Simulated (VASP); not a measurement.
# Si8H in VASP: relaxation of the atoms with PBE

Aim: the relaxation of the atoms of Si8H with PBE.

Program: VASP 6.6.1. These are calculated values, not measurements. Logs are shortened: lines on timing, memory, paths and dates and some standing lists are left out, and cuts for length are marked.

## (1) Starting point

The cell holds a slab with vacuum, 9 atoms: a = 3.867 Å, b = 3.867 Å, c = 30.625 Å, α = 90.00°, β = 90.00°, γ = 120.00°.

The cell was built by a generator and needn't be a form met in nature.

## (2) Relaxation of the atoms, PBE

INCAR

```
PREC = Accurate
ENCUT = 520
EDIFF = 1E-7
ISMEAR = 0
SIGMA = 0.05
LREAL = F
LASPH = T
NELM = 120
ALGO = Normal
ISIF = 2
LWAVE = F
LCHARG = F
LDIPOL = T
IDIPOL = 3
DIPOL = 0.5 0.5 0.500
GGA = PE
IBRION = 2
NSW = 90
EDIFFG = -0.02
KPAR = 2
```

KPOINTS

```
regular mesh
0
Gamma
  10 10 1
```

POSCAR

```
Si8H
1.0
    3.8668983000      0.0000000000      0.0000000000
   -1.9334491000      3.3488322000      0.0000000000
    0.0000000000      0.0000000000     30.6252887400
Si H
8 1
Direct
    0.0000000000      0.0000000000      0.3569613200
    0.6666670000      0.3333330000      0.3827351500
    0.6666670000      0.3333330000      0.4600566300
    0.3333330000      0.6666670000      0.4858304600
    0.3333330000      0.6666670000      0.5631519500
    0.0000000000      0.0000000000      0.5889257800
    0.0000000000      0.0000000000      0.6662439800
    0.6666670000      0.3333330000      0.6920178100
    0.0000000000      0.0000000000      0.3079821900
```

Potentials or basis: VASP PAW PBE potentials, release 64 (Si, H).

Started as:

```bash
$ cat potpaw_PBE.64/Si/POTCAR potpaw_PBE.64/H/POTCAR > POTCAR
$ mpirun -np 2 vasp_std > vasp.out
```

OUTCAR:

```text
PREC = Accurate
   ENCUT = 520
   EDIFF = 1E-7
   ISMEAR = 0
   LREAL = F
   LASPH = T
   NELM = 120
   ISIF = 2
   GGA = PE
   IBRION = 2
   NSW = 90
   EDIFFG = -0.02

 ion  position               nearest neighbor table
   1  0.000  0.000  0.357-   9 1.50   2 2.37   2 2.37   2 2.37
   2  0.667  0.333  0.383-   1 2.37   1 2.37   1 2.37   3 2.37
   3  0.667  0.333  0.460-   4 2.37   4 2.37   4 2.37   2 2.37
   4  0.333  0.667  0.486-   3 2.37   3 2.37   3 2.37   5 2.37
   5  0.333  0.667  0.563-   6 2.37   6 2.37   6 2.37   4 2.37
   6  0.000  0.000  0.589-   7 2.37   5 2.37   5 2.37   5 2.37
   7  0.000  0.000  0.666-   6 2.37   8 2.37   8 2.37   8 2.37
   8  0.667  0.333  0.692-   7 2.37   7 2.37   7 2.37
   9  0.000  0.000  0.308-   1 1.50

  LATTYP: Found a hexagonal cell.
 ALAT       =     3.8668983000
 C/A-ratio  =     7.9198588543

  Lattice vectors:

 A1 = (   3.8668983000,   0.0000000000,   0.0000000000)
 A2 = (  -1.9334491000,   3.3488322000,   0.0000000000)
 A3 = (   0.0000000000,   0.0000000000,  30.6252887400)

Analysis of symmetry for initial positions (statically):
=====================================================================
 Subroutine PRICEL returns:
 Original cell was already a primitive cell.

 Routine SETGRP: Setting up the symmetry group for a
 hexagonal supercell.

 Subroutine GETGRP returns: Found  6 space group operations
 (whereof  6 operations were pure point group operations)
 out of a pool of 24 trial point group operations.

The static configuration has the point symmetry C_3v.

Analysis of symmetry for dynamics (positions and initial velocities):
=====================================================================
 Subroutine PRICEL returns:
 Original cell was already a primitive cell.

 Routine SETGRP: Setting up the symmetry group for a
 hexagonal supercell.

 Subroutine GETGRP returns: Found  6 space group operations
 (whereof  6 operations were pure point group operations)
 out of a pool of 24 trial point group operations.

The dynamic configuration has the point symmetry C_3v.

 Subroutine INISYM returns: Found  6 space group operations
 (whereof  6 operations are pure point group operations),
 and found     1 'primitive' translations

----------------------------------------------------------------------------------------

                                     Primitive cell

  volume of cell :     396.5850

  direct lattice vectors                    reciprocal lattice vectors
     3.866898300  0.000000000  0.000000000     0.258605198  0.149305775  0.000000000
    -1.933449100  3.348832200  0.000000000     0.000000000  0.298611558  0.000000000
     0.000000000  0.000000000 30.625288740     0.000000000  0.000000000  0.032652753

  length of vectors
     3.866898300  3.866898308 30.625288740     0.298611558  0.298611558  0.032652753

  position of ions in fractional coordinates (direct lattice)
     0.000000000  0.000000000  0.356961320
     0.666667000  0.333333000  0.382735150
     0.666667000  0.333333000  0.460056630
     0.333333000  0.666667000  0.485830460
     0.333333000  0.666667000  0.563151950
     0.000000000  0.000000000  0.588925780
     0.000000000  0.000000000  0.666243980
     0.666667000  0.333333000  0.692017810
     0.000000000  0.000000000  0.307982190

  ion indices of the primitive-cell ions
   primitive index   ion index
                 1           1
                 2           2
                 3           3
                 4           4
                 5           5
                 6           6
                 7           7
                 8           8
                 9           9

----------------------------------------------------------------------------------------

 KPOINTS: regular mesh

Automatic generation of k-mesh.
 Grid dimensions read from file:
[... 27 lines left out ...]
  0.500000  0.000000  0.000000      3.000000
  0.100000  0.100000  0.000000      6.000000
  0.200000  0.100000  0.000000     12.000000
  0.300000  0.100000  0.000000     12.000000
  0.400000  0.100000  0.000000     12.000000
  0.200000  0.200000  0.000000      6.000000
  0.300000  0.200000  0.000000     12.000000
  0.400000  0.200000  0.000000      6.000000
  0.300000  0.300000  0.000000      6.000000
   k-points           NKPTS =     14   k-points in BZ     NKDIM =     14   number of bands    NBANDS=     21
   number of dos      NEDOS =    301   number of ions     NIONS =      9
   total plane-waves  NPLWV = 216000
   dimension x,y,z NGX =    30 NGY =   30 NGZ =  240
   dimension x,y,z NGXF=    60 NGYF=   60 NGZF=  480
   ions per type =               8   1
   NGX,Y,Z   is equivalent  to a cutoff of  12.90, 12.90, 13.03 a.u.
   NGXF,Y,Z  is equivalent  to a cutoff of  25.80, 25.80, 26.06 a.u.
 SYSTEM =  unknown system
   PREC   = accura    normal or accurate (medium, high low for compatibility)
   ISTART =      0    job   : 0-new  1-cont  2-samecut
   ICHARG =      2    charge: 1-file 2-atom 10-const
   ISPIN  =      1    spin polarized calculation?
   LNONCOLLINEAR =      F non collinear calculations
   LSORBIT =      F    spin-orbit coupling
   LASPH  =      T    aspherical Exc in radial PAW
   ENCUT  =  520.0 eV  38.22 Ry    6.18 a.u.   7.19  7.19 56.94*2*pi/ulx,y,z
   NELM   =    120;   NELMIN=  2; NELMDL= -5     # of ELM steps
   EDIFF  = 0.1E-06   stopping-criterion for ELM
   LREAL  =      F    real-space projection
   EDIFFG = -.2E-01   stopping-criterion for IOM
   NSW    =     90    number of steps for IOM
   IBRION =      2    ionic relax: 0-MD 1-quasi-New 2-CG
   NFREE  =      1    steps in history (QN), initial steepest desc. (CG)
   ISIF   =      2    stress and relaxation
   ISYM   =      2    0-nonsym 1-usesym 2-fastsym
   POTIM  = 0.5000    time-step for ionic-motion
   TEBEG  =    0.0;   TEEND  =   0.0 temperature during run
   PSTRESS=    0.0 pullay stress
   NELECT =      33.0000    total number of electrons
   NUPDOWN=      -1.0000    fix difference up-down
   EMIN   =  10.00;   EMAX   =-10.00  energy-range for DOS
   EFERMI =   0.00;   METHOD = LEGACY
   ISMEAR =     0;   SIGMA  =   0.05  broadening in eV -4-tet -1-fermi 0-gaus
   EFERMI_NEDOS =   21; number of points for ismear=-14 and -15
   IALGO  =     38    algorithm
   IMIX   =      4    mixing-type and parameters
     AMIX     =   0.40;   BMIX     =  1.00
     AMIX_MAG =   1.60;   BMIX_MAG =  1.00
  volume/ion in A,a.u.               =      44.07       297.37
  Fermi-wavevector in a.u.,A,eV,Ry     =   0.714717  1.350619  6.950131  0.510820
  Thomas-Fermi vector in A             =   1.802689
   LORBIT       =      0    0 simple, 1 ext, 2 COOP (PROOUT), +10 PAW based schemes
   GGA     = PE    functional components
   LHFCALC =     F    Hartree Fock is set to
   AEXX    =    0.0000 exact exchange contribution
   IVDW    =     0    specifies the selected vdW correction
   LEPSILON=     F    determine dielectric tensor
   LRPA    =     F    only Hartree local field effects (RPA)
 conjugate gradient relaxation of ions
 non-spin polarized calculation
 Gauss-broadening in eV      SIGMA  =   0.05
  energy-cutoff  :      520.00
  volume of cell :      396.59
 maximum number of plane-waves:     10729
 NGX is ok and might be reduce to    30
   NGX = 15   NGY = 15   NGZ =113

 dipolmoment           0.000000      0.000000     -0.044807 electrons x Angstroem

--------------------------------------- Ionic step        1  -------------------------------------------

 number of electron      33.0000004 magnetization

 Free energy of the ion-electron system (eV)
  ---------------------------------------------------
  ext. energy  EPLUGINS =         0.00000000
  ---------------------------------------------------
  free energy    TOTEN  =       -45.35813703 eV

  energy without entropy =      -45.35091569  energy(sigma->0) =      -45.35452636

------------------------ aborting loop because EDIFF is reached ----------------------------------------

  FORCE on cell =-STRESS in cart. coord.  units (eV):
  Direction    XX          YY          ZZ          XY          YZ          ZX
  --------------------------------------------------------------------------------------
  -------------------------------------------------------------------------------------
  Total       -0.2943713     -0.2943713     -0.8036518     -0.0000000      0.0000000     -0.0000000
  in kB       -1.1892407     -1.1892408     -3.2467001     -0.0000000      0.0000000     -0.0000000
  external PRESSURE =      -1.8750605 kB  Pullay stress =       0.0000000 kB
[... 110 lines left out ...]
  FREE ENERGIE OF THE ION-ELECTRON SYSTEM (eV)
  ---------------------------------------------------
  free  energy   TOTEN  =       -45.4028097958 eV

  energy  without entropy=      -45.3965800096  energy(sigma->0) =      -45.39969490

 vacuum level on the upper side and lower side of the slab       (xc-potential included)        -0.032        -0.263

[... ionic steps 4 to 16 ...]

--------------------------------------- Ionic step       17  -------------------------------------------

 number of electron      33.0000003 magnetization

------------------------ aborting loop because EDIFF is reached ----------------------------------------
[... 81 lines left out ...]
--------------------------------------- Ionic step       19  -------------------------------------------

 number of electron      33.0000003 magnetization

 dipolmoment           0.000000      0.000000      0.016265 electrons x Angstroem

 Free energy of the ion-electron system (eV)
  ---------------------------------------------------
  ext. energy  EPLUGINS =         0.00000000
  ---------------------------------------------------
  free energy    TOTEN  =       -45.42139377 eV

  energy without entropy =      -45.41615507  energy(sigma->0) =      -45.41877442

 E-fermi :  -0.1894     XC(G=0):  -4.3793

 val. band max:       -0.2468355560   @ k =   0.3000   0.2000   0.0000
 cond. band min:      -0.1855405141   @ k =   0.3000   0.0000   0.0000
 fundamental gap:      0.0612950420
 Fermi energy:        -0.1893750812

 k-point     1 :       0.0000    0.0000    0.0000
  band No.  band energies     occupation
      1     -12.1293      2.00000
      2     -11.7037      2.00000
      3     -11.0205      2.00000
      4     -10.2804      2.00000
      5      -6.9401      2.00000
      6      -5.6744      2.00000
[... 325 lines left out ...]
     20       2.3304      0.00000
     21       3.2982      0.00000

------------------------ aborting loop because EDIFF is reached ----------------------------------------

 vacuum level on the upper side and lower side of the slab       (xc-potential included)         0.093        -0.130

  FORCE on cell =-STRESS in cart. coord.  units (eV):
  Direction    XX          YY          ZZ          XY          YZ          ZX
  --------------------------------------------------------------------------------------
  -------------------------------------------------------------------------------------
  Total        0.6277897      0.6277897     -0.0193349      0.0000000      0.0000000      0.0000000
  in kB        2.5362288      2.5362289     -0.0781119      0.0000000      0.0000000      0.0000000
  external PRESSURE =       1.6647819 kB  Pullay stress =       0.0000000 kB
[... 24 lines left out ...]
  FREE ENERGIE OF THE ION-ELECTRON SYSTEM (eV)
  ---------------------------------------------------
  free  energy   TOTEN  =       -45.4213937712 eV

  energy  without entropy=      -45.4161550681  energy(sigma->0) =      -45.41877442

 reached required accuracy - stopping structural energy minimisation

 vacuum level on the upper side and lower side of the slab         4.388         4.160
```

Run time: 16 min. Hardware: 2 MPI ranks of AMD EPYC 7R13 (Zen 3), shared host; peak memory 0.56 GiB.

What came out:

```
Free energy               : -45.4214 eV
Energy gained by relaxing : 7.0 meV/atom
Ionic steps               : 19
Band gap on the k mesh    : none (metal or under the smearing width)
```

Step by step:
```csv
step,energy change (eV),largest force (eV/Å),pressure (GPa)
1,0.0000,0.7775,-0.19
2,-0.0408,0.4050,-0.16
3,-0.0447,0.2982,-0.14
4,-0.0542,0.1861,-0.06
5,-0.0542,0.2173,-0.05
6,-0.0587,0.0877,-0.03
7,-0.0589,0.0945,-0.02
8,-0.0601,0.0625,0.00
9,-0.0605,0.0892,0.02
10,-0.0615,0.0541,0.04
11,-0.0619,0.0613,0.06
12,-0.0624,0.0339,0.08
13,-0.0625,0.0523,0.09
14,-0.0629,0.0423,0.12
15,-0.0630,0.0532,0.13
16,-0.0632,0.0538,0.15
17,-0.0632,0.0477,0.15
18,-0.0632,0.0311,0.18
19,-0.0633,0.0018,0.17
```

Final structure:
```
Si H
1.0
     3.86690    0.00000    0.00000
    -1.93345    3.34883    0.00000
     0.00000    0.00000   30.62529
Si H
8 1
Direct
  0.00000 0.00000 0.35831
  0.66667 0.33333 0.38316
  0.66667 0.33333 0.46038
  0.33333 0.66667 0.48613
  0.33333 0.66667 0.56365
  0.00000 0.00000 0.58894
  0.00000 0.00000 0.66686
  0.66667 0.33333 0.68728
  0.00000 0.00000 0.30920
```

Levels at points of the mesh, in eV from the Fermi level:
| k point | band 13 | band 14 | band 15 | band 16 | band 17 | band 18 | band 19 | band 20 |
| --- | --- | --- | --- | --- | --- | --- | --- | --- |
| (0.00, 0.00, 0.00) | -0.77 | -0.77 | -0.41 | -0.41 | 0.39 | 1.29 | 1.58 | 1.97 |
| (0.50, 0.00, 0.00) | -2.62 | -2.21 | -2.10 | -1.62 | -0.21 | 0.63 | 1.01 | 1.35 |
